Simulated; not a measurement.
# Notes on Ti2I2N2F

```
N Ti I F
1.0
     4.04778    0.00293   -0.00030
     0.00261    3.60787    0.00139
    -0.00069    0.00355    9.20054
N Ti I F
2 2 2 1
Cartesian
  3.9944 0.1913 9.0349
  1.9616 1.8266 0.2600
  3.8883 1.8285 0.5474
  1.9642 3.4979 8.4146
  0.0694 3.5266 2.8015
  1.9379 1.6303 6.4487
  2.0682 1.5380 3.4331
```

The numbers come from plane-wave PAW DFT: PBE, with U_eff = 1.87 eV on Ti d (all-electron-ortho-atomic projectors), collinear spin, 420 eV, 5×5×2 (shifted by 0.5, 0, 0.5 steps) k points, fermi-dirac occupations (width 0.1 eV). Nothing was relaxed.

No atom carries over 0.3 μB, and the net moment is 0.68 μB a cell; the state need not be the lowest.

**Question.** Which element gives electrons and which takes them?

**Answer.** Bader charges in e: Ti +1.89 to +1.94, I -0.39 to +0.15, N -1.48 to -1.45, F -0.65. In the mean Ti gives up most and N takes most.

**Question.** Is the cell too large or too small?

**Answer.** The pressure is 4.1 GPa (compression positive), so with the atoms held at these fractions the cell would first expand; the forces are large, so a full relaxation may end otherwise. The principal stresses -1.5, 3.8, 10.0 GPa differ, so its shape would change too.

**Question.** Metal or insulator?

**Answer.** It is a metal, with about 2.5 states/eV a cell as the mean within 0.25 eV of the Fermi level, mostly I p (57 %) and F p (28 %).

**Question.** Which atom feels the largest force, and which way?

**Answer.** The largest is on N1: 4.68 eV/Å, components (-0.18, -3.49, -3.10). It makes 161° with the line to a nearest neighbour, Ti3 at 1.79 Å, pointing away from it.

**Question.** What do density and ELF say about some of the short contacts?

**Answer.** N–Ti at 1.79 Å: least valence density 1.18 e/Å³ and ELF 0.43 there. I–Ti at 2.62 Å: least valence density 0.42 e/Å³ and ELF 0.41 there. I–F at 2.65 Å: least valence density 0.23 e/Å³ and ELF 0.14 there. Both are smooth PAW fields, read partly inside the augmentation spheres.

Origin: a cell with a point defect, so it need not be a known compound. Caveats: the k mesh is coarse if the cell is a metal; atoms or cell far from equilibrium.

Run time: the run behind this (7 atoms in its input) needed 2.5 min (wall time) on one thread (processor not recorded). The program was a development build.
